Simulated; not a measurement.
# Trial structures of InGa3P2: starts and ends

The calculation used DFT PBE, scalar-relativistic, plane waves, PAW. All cells share a 420 eV cutoff and Γ-centred k meshes spaced at most about 0.3 Å⁻¹ (about 0.25 or finer for metals, 2π included). No spin polarisation in the final relaxations.

Each guess was relaxed in cell and atoms at zero pressure, within the symmetry of its start. All energies are static (0 K, no zero-point motion). Coordination counts P atoms around Ga and In (those within 1.25 times the shortest such distance or 1.15 times the sum of covalent radii; a plus sign parts nearer from farther groups; the shortest distance is added where it is long for a bond; a slash parts the counts of unlike sites).

| guess | made from | start group | V start (Å³/atom) | end group | V end (Å³/atom) | coordination at the end | gap on mesh (eV) | E over the lowest end (meV/atom) |
| --- | --- | --- | --- | --- | --- | --- | --- | --- |
| 1 | random cell | P4mm | 22.0 | P4mm | 23.1 | In 4 from 3.5 Å, Ga 4/4+4 from 3.4 Å | 0 | 85 |
| 2 | random cell | Fmmm | 22.6 | Fmmm | 20.9 | In 4 from 3.0 Å, Ga 4/4 from 3.0 Å | 0 | 0 |
| 3 | LaGa2Rh3 type | P6/mmm | 19.5 | P6/mmm | 21.0 | In 6 from 3.7 Å, Ga 4 | 0 | 4 |
| 4 | random cell | P6/mmm | 19.5 | P6/mmm | 33.4 | In 2, Ga 2/6 from 3.6 Å | 0 | 531 |
| 5 | Li3LaP2 type | P-3m1 | 20.5 | ? | ? | ? | ? | ? |

Guess 5 as it starts:

```
In Ga P
1.0
     4.43799    0.00000    0.00000
    -2.21899    3.84341    0.00000
     0.00000    0.00000    7.22591
In Ga P
1 3 2
Cartesian
  0.0000 0.0000 0.0000
  0.0000 0.0000 3.6130
  2.2190 1.2811 2.6167
  0.0000 2.5623 4.6093
  0.0000 2.5623 1.8983
  2.2190 1.2811 5.3276
```

Question: Predict the end of this guess and its energy over the lowest end.

Answer: It ends in space group P-3m1 (No. 164), with a = 4.644 Å, c = 6.465 Å, 20.1 Å³/atom and no gap. It lies 10 meV/atom over the lowest end, within the noise of guess 3 and below guess 1. Counting P atoms around Ga and In, this end has In 6 from 3.2 Å, Ga 4/6 from 3.1 Å and the lowest (guess 2) has In 4 from 3.0 Å, Ga 4/4 from 3.0 Å.

Space group P-3m1 (No. 164). a = 4.644 Å, b = 4.644 Å, c = 6.465 Å, α = 90.00°, β = 90.00°, γ = 120.00°
```
atom  site  symmetry       x       y       z
  In    1a      -3m.  0.0000  0.0000  0.0000
  Ga    1b      -3m.  0.0000  0.0000  0.5000
  Ga    2d       3m.  0.6667  0.3333  0.3272
   P    2d       3m.  0.3333  0.6667  0.2692
```

The zero of energy is the elements' standard structures at the same level; no fitted shifts are applied. The references include black phosphorus.

Question: Is the lowest end bound against the elements?

Answer: No: its formation energy is +0.11 eV/atom. A positive value: parting into the elements would lower its energy.

The k mesh leaves some 4 meV/atom of noise in the energy of each metallic cell. The reference form of P is held partly by dispersion forces, which this level lacks. Cells relaxed within their symmetry can be saddle points. A lower structure may well exist outside this small set. Some types were kept out of the candidates beforehand, so the set may lack a known form.

Cost: 5 of the runs behind this (PBE cell relaxation; inputs of 6 atoms) took 31 s to 7 min of wall time each (median 3.2 min), on one thread of Arm Neoverse V2. Launch command: `dft run input.yaml --threads 1 --pin off --max-ram 2560MiB --backend cpu --events-out ev --progress --plain --runs-dir out`. The hosts were shared with other jobs. The program was a development build.
